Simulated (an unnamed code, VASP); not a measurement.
## One calculation of InAs, two programs

```xyz
4
Lattice="4.2898 0.0000 0.0000 0.0000 6.0667 0.0000 0.0000 0.0000 4.2408" Properties=species:S:1:pos:R:3 pbc="T T T"
In    0.0000   -0.0058    0.0000
In    2.1449    3.0275    2.1204
As    0.0000    1.5225    2.1204
As    2.1449    4.5559    0.0000
```

Alike in both runs: functional LDA; k mesh 10 × 8 × 10; occupations gaussian, width 0.1 eV; no spin polarisation.

The unnamed code relaxed the structure, and its values are those at the end. VASP's run is a single point on that final structure, the one shown.

|  | VASP | unnamed code |
| --- | --- | --- |
| version | VASP 6.6.1 | unnamed code |
| potentials or method | VASP PAW LDA potentials, release 64 (In_d, As) | scalar-relativistic, plane waves, PAW |
| plane-wave cutoff (eV) | 520 | 420 |
| valence electrons in the cell | 36 | 56 |

```tsv
	VASP	unnamed code	unnamed code less VASP
gap on the k mesh at the Fermi level (eV)	none	none	-
pressure (GPa)	-0.4	-0.5	-0.14
```

A gap of «none» marks a metal or a gap that the smearing closes. The two sets of potentials don't hold the same shells in valence.

Run times:

|  | unnamed code | VASP |
| --- | --- | --- |
| wall time | 75 s | not given |
| run on | 4 threads | 1 core |
| processor | Intel Xeon at 2.7 GHz | Intel Xeon 6975P-C (Granite Rapids) |
| launch command | `dft run input.yaml --threads 4 --pin off --max-ram 8192MiB --backend cpu --events-out ev --progress --plain --runs-dir out` | `mpirun -np 1 vasp_std > vasp.out` |

Each run was timed once on a shared host, so it is rough. The unnamed code's time covers its whole relaxation, of 4 steps. The unnamed code was a development build.
